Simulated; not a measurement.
SbBi (puckered monolayer) was relaxed with 5 functionals in a plane-wave code, cell and atoms free, the symmetry of the start kept (meshes: PBE 4×6×1, r2SCAN 6×6×1, PBEsol 6×6×1, LDA 6×6×1, HSE06 4×4×1). No spin polarisation. The prototype was imposed, so other structures may be more stable.

The PBE result:
```cif
data_structure
_symmetry_space_group_name_H-M 'P 1'
_symmetry_Int_Tables_number 1
_cell_length_a 4.8439
_cell_length_b 4.5189
_cell_length_c 29.1857
_cell_angle_alpha 90.000
_cell_angle_beta 90.000
_cell_angle_gamma 90.000
_cell_volume 638.86
loop_
_atom_site_label
_atom_site_type_symbol
_atom_site_fract_x
_atom_site_fract_y
_atom_site_fract_z
_atom_site_occupancy
Sb1 Sb 0.03668 0.00000 0.37360 1
Bi1 Bi 0.45587 0.50000 0.37664 1
Bi2 Bi 0.54413 0.50000 0.27436 1
Sb2 Sb 0.96332 0.00000 0.27741 1
```
Periodic in the plane only; c spans the vacuum.

In-plane lattice: a = 4.844 Å, b = 4.519 Å, γ = 90.0°; thickness between the outer nuclei 2.99 Å. Sb has 1 Sb at 2.83 Å and 2 Bi at 3.04 Å; Bi has 1 Bi at 3.02 Å and 2 Sb at 3.04 Å.

Q: What lattice does r2SCAN give?

A: a = 5.038 Å, b = 4.415 Å; the area differs by +1.6 % from PBE's. Sb is surrounded by 1 Sb at 2.82 Å and 2 Bi at 2.98 Å; Bi is surrounded by 2 Sb at 2.98 Å and 1 Bi at 3.01 Å.

Q: What lattice does HSE06 give?

A: a = 4.872 Å, b = 4.463 Å; the area differs by -0.7 % from PBE's. Sb is surrounded by 1 Sb at 2.80 Å and 2 Bi at 2.98 Å; Bi is surrounded by 2 Sb at 2.98 Å and 1 Bi at 2.98 Å.

Q: Held at the r2SCAN cell, what mean stress do LDA and PBE find, and does its sign point to their own minimum?

A: Not in every case. LDA -1.63 N/m, and its relaxed area is -6.5 % from r2SCAN's; PBE +0.52 N/m, and its relaxed area is -1.6 % from r2SCAN's. Compression counts positive, so a positive stress asks for a larger cell. For PBE the signs differ: the stress is read with the atoms held, and they move too when that functional relaxes the cell.
